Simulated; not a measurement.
**TaTe: single point with PBE**

TaTe:

```
CELL_PARAMETERS angstrom
3.61695 0.00000 0.00000
0.00000 3.61695 0.00000
0.00000 0.00000 3.61695
ATOMIC_POSITIONS crystal
Ta 0.00000 0.00000 0.00000
Te 0.50000 0.50000 0.50000
```

The cell was built by a generator and needn't be a form met in nature.

```yaml
Program: an electronic-structure code
Task: single point
Functional: PBE
Potentials_or_basis: built-in PAW
Cutoff: "420 eV (not typed: the program's choice for these potentials)"
k_mesh: 7 × 7 × 7
Occupations: gaussian, width 0.03 eV
Spin: no spin polarisation
```

The pressure is -16.5 GPa. The band gap on the k mesh is none (metal or under the smearing width).

Levels at points of the mesh, in eV from the Fermi level:
| k point | band 11 | band 12 | band 13 | band 14 | band 15 | band 16 | band 17 | band 18 |
| --- | --- | --- | --- | --- | --- | --- | --- | --- |
| (0.00, 0.00, 0.00) | -2.26 | -2.26 | -1.61 | -1.61 | -1.61 | 0.44 | 1.02 | 1.02 |

It took 1.1 s on 2 threads of Intel(R) Xeon(R) Processor @ 2.70GHz (shared host), peak memory 0.34 GiB.

Caveat: so large a pressure means that the cell lies far from this level's equilibrium, or that cutoff or potentials fall short. The run has no spin-orbit coupling, so splittings on Ta, Te are missing.
